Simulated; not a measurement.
**Ti2SnO6 (C2) at 4 levels of theory**

One geometry, relaxed with PBE; plane waves with PAW potentials, scalar-relativistic. No spin polarisation. +U rows take U_eff Ti 4.00 eV on the d shells. Gaps are the least over mesh and band path; pressure is positive in compression.

```cif
data_structure
_symmetry_space_group_name_H-M 'P 1'
_symmetry_Int_Tables_number 1
_cell_length_a 5.7664
_cell_length_b 5.7664
_cell_length_c 6.2868
_cell_angle_alpha 90.552
_cell_angle_beta 90.552
_cell_angle_gamma 58.816
_cell_volume 178.83
loop_
_atom_site_label
_atom_site_type_symbol
_atom_site_fract_x
_atom_site_fract_y
_atom_site_fract_z
_atom_site_occupancy
Ti1 Ti 0.46947 0.99918 0.16350 1
Ti2 Ti 0.00082 0.53053 0.83650 1
Sn1 Sn 0.52701 0.47299 0.50000 1
O1 O 0.16259 0.26967 0.04077 1
O2 O 0.58687 0.13668 0.37036 1
O3 O 0.25187 0.59229 0.72173 1
O4 O 0.86332 0.41313 0.62964 1
O5 O 0.40771 0.74813 0.27827 1
O6 O 0.73033 0.83741 0.95923 1
```

```
 level  cutoff (eV)  k mesh  gap (eV)  pressure (GPa)
   PBE          420   6×6×4      3.56             0.0
r2SCAN          500   6×6×4      4.06            -2.8
 PBE+U          420   6×6×4      3.58             1.2
PBEsol          420   6×6×4      3.51            -2.6
```

The structure comes from a generated guess; another structure or a mixture of phases may lie lower.

Wall-clock times with 9 atoms in the input, where recorded: PBE cell relaxation, 49 s; PBEsol single point, 1.8 min; PBE+U single point, 1.8 min; PBE single point, 1.8 min; r2SCAN single point, 2.5 min. They ran on 4 threads of Arm Neoverse V1. The times give a sense of scale, and aren't a controlled comparison. The hosts were shared with other jobs. The program was a development build.
